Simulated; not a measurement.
All numbers below come from an electronic-structure code, DFT PBE, scalar-relativistic, plane waves, PAW. All cells share a 420 eV cutoff and Γ-centred k meshes spaced at most about 0.3 Å⁻¹ (about 0.25 or finer for metals, 2π included). No spin polarisation in the final relaxations.

These are static total energies at zero pressure.

Two relaxed structures of CdHg3S4:

A.

```
CELL_PARAMETERS angstrom
-2.98649 2.98649 5.97388
2.98649 -2.98649 5.97388
2.98649 2.98649 -5.97388
ATOMIC_POSITIONS crystal
Cd 0.00000 0.00000 0.00000
Hg 0.50000 0.50000 0.00000
Hg 0.25000 0.75000 0.50000
Hg 0.75000 0.25000 0.50000
S 0.62753 0.62753 0.50345
S 0.12408 0.12408 0.49655
S 0.87592 0.37247 0.00000
S 0.37247 0.87592 0.00000
```

B.

```
CELL_PARAMETERS angstrom
5.97350 0.00000 0.00000
0.00000 5.97350 0.00000
0.00000 0.00000 5.97350
ATOMIC_POSITIONS crystal
Cd 0.50000 0.50000 0.50000
Hg 0.00000 0.00000 0.50000
Hg 0.00000 0.50000 0.00000
Hg 0.50000 0.00000 0.00000
S 0.25160 0.25160 0.25160
S 0.25160 0.74840 0.74840
S 0.74840 0.25160 0.74840
S 0.74840 0.74840 0.25160
```

**Question.** Which arrangement of the elements on these sites is preferred, and by what margin?

**Answer.** They are level within the accuracy (under 1 meV/atom apart). The two share one framework of sites and differ in which element sits where. A has Cd and Hg ordered on zinc blende sites, space group I-42m (No. 121), 26.6 Å³/atom and no gap on its mesh; B has Cd and Hg ordered on zinc blende sites, space group P-43m (No. 215), 26.6 Å³/atom and no gap. Counting S atoms around Cd and Hg (those within 1.25 times the shortest such distance or 1.15 times the sum of covalent radii, 1.27 where that leaves under three), A and B both have Cd 4, Hg 4. In A, around Cd lie 4 S at 2.57 Å; Hg on a site of symmetry -42m is surrounded by 4 S at 2.59 Å; S has 1 Cd at 2.57 Å and 3 Hg at 2.59 Å; 1 more site not described. In B, around Cd lie 4 S at 2.57 Å; Hg has 4 S at 2.59 Å; S is surrounded by 1 Cd at 2.57 Å and 3 Hg at 2.59 Å. Both come from invented guesses.

These runs have no spin–orbit coupling, which can matter for Hg. With atoms moved at random, P-43m came back. Other cells relaxed within their symmetry can be saddle points.

Timing: of two of the runs behind this (PBE cell relaxation; inputs of 8 atoms), the shorter took 2.5 min of wall time and the longer 15 min, on one thread of Intel Xeon at 2.5 GHz (Skylake/Cascade Lake). Launch command: `dft run input.yaml --threads 1 --pin off --max-ram 2560MiB --backend cpu --events-out ev --progress --plain --runs-dir out`. The hosts were shared, and the program was a development build.
